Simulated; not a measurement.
CrSe₂ (1T monolayer) was relaxed with 5 functionals in a PAW code, cell and atoms free, the symmetry of the start kept (meshes: PBE 12×12×1, r2SCAN 12×12×1, PBEsol 12×12×1, LDA 12×12×1, HSE06 6×6×1). Values at 0 K without nuclear motion; spin polarisation is off, and the phase may be a hypothetical one.

The LDA result:
```xyz
3
Lattice="3.1186 0.0000 0.0000 -1.5593 2.7008 0.0000 0.0000 0.0000 29.9983" Properties=species:S:1:pos:R:3 pbc="T T F"
Cr    0.0000    0.0000    9.0000
Se    0.0000    1.8005   10.5699
Se    1.5593    0.9003    7.4301
```
The sheet repeats along a and b alone.

The sheet's in-plane cell has a = 3.119 Å, b = 3.119 Å (γ = 120.0°), and its outermost atoms lie 3.14 Å apart along the normal. Around Cr lie 6 Se at 2.39 Å; around Se lie 3 Cr at 2.39 Å.

Q: What lattice does PBEsol give?

A: a = 3.149 Å; the area differs by +2.0 % from LDA's. Cr is surrounded by 6 Se at 2.41 Å; Se is surrounded by 3 Cr at 2.41 Å.

Q: How does the cell change with PBE?

A: a = 3.220 Å; the area differs by +6.6 % from LDA's. Around Cr lie 6 Se at 2.44 Å; around Se lie 3 Cr at 2.44 Å.

Q: Held at the r2SCAN cell, what mean stress do LDA and PBE find, and does its sign point to their own minimum?

A: Not in every case. LDA -4.22 N/m, and its relaxed area is -7.0 % from r2SCAN's; PBE +0.47 N/m, and its relaxed area is -0.8 % from r2SCAN's. Compression counts positive, so a positive stress asks for a larger cell. For PBE the signs differ: the stress is read with the atoms held, and they move too when that functional relaxes the cell.

The cell is metallic with PBE, r2SCAN, PBEsol, LDA, and these meshes limit the relaxed cells of a metal. A gap that a hybrid shows on its coarser mesh alone may close between the points.

Spin-orbit coupling is left out.

The meshes of the hybrids are coarse, so their gaps aren't converged to the digits shown.

Timing: 7 timed runs behind this (inputs of 3 atoms) took 4.2 to 96 s of wall time each (median 7.1 s), on 2 threads of AMD EPYC 7R13 (Zen 3), plus one NVIDIA H100 GPU for 5 of the runs. Among them: LDA single point, 4.2 s on 2 threads; r2SCAN relaxation, 5.4 s on one NVIDIA H100 GPU, with 2 threads; PBEsol relaxation, 7.5 s on one NVIDIA H100 GPU, with 2 threads; HSE06 relaxation, 96 s on one NVIDIA H100 GPU, with 2 threads. This isn't a like-for-like benchmark. The hosts were shared with other jobs. The program was a development build.
